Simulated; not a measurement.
Theory: DFT PBE, scalar-relativistic, plane waves, PAW. Cutoff 420 eV, Γ-centred meshes of about 0.25 Å⁻¹ or finer for metals and 0.3 Å⁻¹ for insulators (2π included), Gaussian smearing. No spin polarisation.

A search over trial structures of Si₄B gave this relaxed cell.

```cif
data_structure
_symmetry_space_group_name_H-M 'P 1'
_symmetry_Int_Tables_number 1
_cell_length_a 6.3122
_cell_length_b 6.3122
_cell_length_c 6.3122
_cell_angle_alpha 99.446
_cell_angle_beta 99.446
_cell_angle_gamma 132.204
_cell_volume 170.33
loop_
_atom_site_label
_atom_site_type_symbol
_atom_site_fract_x
_atom_site_fract_y
_atom_site_fract_z
_atom_site_occupancy
Si1 Si 0.43631 0.21101 0.59492 1
Si2 Si 0.31369 0.03899 0.90508 1
Si3 Si 0.61609 0.84139 0.40508 1
Si4 Si 0.59139 0.68631 0.72530 1
Si5 Si 0.78899 0.38391 0.22530 1
Si6 Si 0.13391 0.40861 0.09492 1
Si7 Si 0.96101 0.86609 0.27470 1
Si8 Si 0.15861 0.56369 0.77470 1
B1 B 0.75000 0.25000 0.50000 1
B2 B 0.00000 0.00000 0.00000 1
```

**Question.** Does it survive phonon and random-displacement tests?

**Answer.** As far as tested, yes. The phonons on a 2×2×2 q mesh of the computed 10-atom cell show no imaginary mode. (Phonon run: 8×8×8 k mesh, Gaussian smearing of 0.10 eV.) After random moves of the atoms it relaxes back. The optical modes at Γ run from 174 to 632 cm⁻¹, and the highest mode on the mesh lies at 639 cm⁻¹. Around Si lie 1 B at 2.03 Å and 3 Si at 2.37–2.38 Å; B is surrounded by 4 Si at 2.03 Å.

Phonons of metals hang on the k mesh and the smearing.

Wall-clock times, where recorded: PBE cell relaxation (10 atoms), 52 s on one thread; PBE phonon run, 14 min on 3 threads. They ran on Intel Xeon 6975P-C (Granite Rapids). Launch command of the longer: `dft run input.yaml --threads 3 --pin off --max-ram 7680MiB --backend cpu --events-out ev --progress --plain --runs-dir out`. This isn't a like-for-like benchmark. The hosts were shared, so the times are rough. The program was a development build.
